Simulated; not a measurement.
**Ni, bcc: geometry optimisation**

These are results of DFT, BLYP, plane waves (420 eV) with PAW, scalar-relativistic, not measurements. (PAW data from PBE, frozen cores regenerated.)

k-point mesh 16×16×16, Fermi-Dirac smearing 0.05 eV, starting moments 0.80 μB. Cell and atoms relax.

Starting structure:

```yaml
crystal:
  lattice:
    - [-1.3984527048, 1.3984527048, 1.3984527048]
    - [1.3984527048, -1.3984527048, 1.3984527048]
    - [1.3984527048, 1.3984527048, -1.3984527048]
  atoms:
    - { symbol: Ni, position: [0.0, 0.0, 0.0], spin: 0.8 }
hamiltonian:
  xc: blyp
  pseudopotentials:
    kind: paw
    paw:
      Ni: "pseudopotentials/Ni.paw"
basis:
  ecutwfc: 420
  fft_grid_basis: typed
kpoints:
  mp_grid: { grid: [16, 16, 16], shift: [0, 0, 0] }
magnetization:
  spin_polarized: true
scf:
  occupations: { method: fermi_dirac, width: 0.05 }
relax:
  max_steps: 60
  f_tol: 0.01
  cell: {}
```

What cell does the relaxation end in?

Im-3m (spin ignored) with a = 2.848 Å; 11.55 Å³ per atom against 10.94 at the start (5.6 %).

How much energy does the relaxation gain?

18.3 meV per atom.

Which magnetic state does it end in?

ferromagnetic, net 0.56 μB per atom; moments 0.58 μB.

The BLYP relaxation behind this took 7.2 s on 2 threads (processor not recorded). The program was a development build.
